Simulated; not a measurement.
All numbers below come from DFT PBE, scalar-relativistic, plane waves, PAW. Settings: cutoff 420 eV, Γ-centred meshes spaced at most about 0.3 Å⁻¹, and about 0.25 Å⁻¹ or finer for metals (2π included), Gaussian smearing. No spin polarisation.

Temperature and zero-point effects are left out.

Compare these two cells of Ga2SnO3, each relaxed at this level.

A.

```
CELL_PARAMETERS angstrom
5.65302 0.00000 0.00000
-2.82651 4.89566 0.00000
0.00000 0.00000 2.82167
ATOMIC_POSITIONS crystal
Ga 0.33333 0.66667 0.00000
Ga 0.66667 0.33333 0.00000
Sn 0.00000 0.00000 0.00000
O 0.50000 0.00000 0.50000
O 0.50000 0.50000 0.50000
O 0.00000 0.50000 0.50000
```

B.

```
CELL_PARAMETERS angstrom
2.95036 0.00000 0.00000
0.00000 2.95036 0.00000
0.00000 0.00000 11.27980
ATOMIC_POSITIONS crystal
Ga 0.00000 0.00000 0.92284
Ga 0.50000 0.50000 0.66325
Sn 0.50000 0.50000 0.18796
O 0.00000 0.00000 0.62718
O 0.00000 0.00000 0.27163
O 0.50000 0.50000 0.82714
```

Problem. Which would you expect to be lower, and how large is the difference?

Solution. B is lower, by 122 meV/atom. A has space group P6/mmm (No. 191), 13.0 Å³/atom and no gap on its mesh; B has space group P4mm (No. 99), 16.4 Å³/atom and no gap. Counting O atoms around Ga and Sn (those within 1.25 times the shortest such distance or 1.15 times the sum of covalent radii, 1.27 where that leaves under three; the shortest distance is added where it exceeds 1.18 times the sum of covalent radii; a slash parts the counts of unlike sites), A has Ga 6, Sn 12 from 3.2 Å and B has Ga 4 from 2.3 Å/1+4, Sn 4. In A, Ga is surrounded by 6 O at 2.16 Å; around Sn lie 2 Sn at 2.82 Å and 12 O at 3.16 Å; around O lie 4 Ga at 2.16 Å, 6 O at 2.82–2.83 Å and 4 Sn at 3.16 Å. In B, Ga on its first site is surrounded by 4 O at 2.35 Å; around Sn lie 4 O at 2.29 Å; around O on its first site lie 4 Ga at 2.13 Å; 3 more sites not described. Both come from invented guesses. The lowest form computed isn't among them: it has space group P-3m1 (No. 164), 17.2 Å³/atom and lies 0.37 eV/atom below the best shown.

Weakly bound directions are ill-defined at this level, which has no dispersion term (P4mm), and this can change margins and order among such cells. Cells relaxed within their symmetry can be saddle points. Some types were kept out of the candidates beforehand, so the set may lack a known form.
